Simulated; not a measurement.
Two free-standing sheets computed with a PAW code: MgBr2 (1T monolayer, relaxed with r2SCAN, a = 3.851 Å); TlS (GaSe-type monolayer, relaxed with r2SCAN, a = 4.001 Å). Levels count from the vacuum; they are Kohn-Sham or hybrid levels of free sheets, without interface dipoles, strain from stacking or quasiparticle shifts. All cells are non-magnetic, without nuclear motion, and some may be hypothetical.

```json
{"level": "PBE", "MgBr2 valence top (eV)": "-7.39", "MgBr2 conduction bottom (eV)": "-2.53", "TlS valence top (eV)": "-6.34", "TlS conduction bottom (eV)": "-5.53"}
{"level": "r2SCAN", "MgBr2 valence top (eV)": "-7.78", "MgBr2 conduction bottom (eV)": "-2.02", "TlS valence top (eV)": "-6.61", "TlS conduction bottom (eV)": "-5.58"}
{"level": "HSE06", "MgBr2 valence top (eV)": "-8.22", "MgBr2 conduction bottom (eV)": "-2.15", "TlS valence top (eV)": "-6.89", "TlS conduction bottom (eV)": "-5.47"}
{"level": "HSE06+SOC", "MgBr2 valence top (eV)": "-8.02", "MgBr2 conduction bottom (eV)": "-2.14", "TlS valence top (eV)": "-6.87", "TlS conduction bottom (eV)": "-5.43"}
{"level": "PBE0", "MgBr2 valence top (eV)": "-8.59", "MgBr2 conduction bottom (eV)": "-1.81", "TlS valence top (eV)": "-7.24", "TlS conduction bottom (eV)": "-5.19"}
```

Task: Work out the band offsets of the pair with HSE06+SOC.

Result: Valence offset: -6.87 − (-8.02) = 1.15 eV, with TlS on top. Conduction offset: |-2.14 − (-5.43)| = 3.29 eV, with TlS lower.

Task: Which type of alignment is that, and where do carriers collect?

Result: Type I: both edges of TlS lie inside the gap of MgBr2, so electrons and holes collect in TlS. All levels in the table give this type.

Task: What is the lattice mismatch?

Result: (4.001 − 3.851)/3.851 = +3.9 %, so a stack forms a moiré pattern or strains both layers.

Task: Do the edges of MgBr2 straddle the water redox levels at pH 0, −4.44 and −5.67 eV?

Result: The conduction bottom, -2.14 eV, lies 2.30 eV above H⁺/H₂, and the valence top, -8.02 eV, 2.35 eV below O₂/H₂O: yes, before overpotentials and solvation.

Only the levels marked +SOC include spin-orbit coupling.

Where an edge lies off the special points, it is a point of the mesh or the k point where a search put PBE's edge or least direct gap, reused for the other functionals, whose own edges may lie a little apart; PBE's own value is read along its path and can be a few hundredths of an eV high.

The meshes of the hybrids are coarse, so their gaps aren't converged to the digits shown.

For some runs the program warns that the potential is rough where the density is thin, which bears on the empty states there.

Timing: 7 of the runs behind this (inputs of 3 atoms) needed 5.6 to 75 s of wall time each (median 38 s), on 2 threads of AMD EPYC 7R13 (Zen 3), plus one NVIDIA H100 GPU for 5 of the runs. Among them: PBE band structure, 5.6 s on 2 threads; r2SCAN single point, 10 s on 2 threads; PBE relaxation, 34 s on one NVIDIA H100 GPU, with 2 threads; r2SCAN relaxation, 38 s on one NVIDIA H100 GPU, with 2 threads; PBE0 single point, 58 s on one NVIDIA H100 GPU, with 2 threads; HSE06 single point, 66 s on one NVIDIA H100 GPU, with 2 threads. This isn't a like-for-like benchmark. The hosts were shared, so the times are rough. The program was a development build.
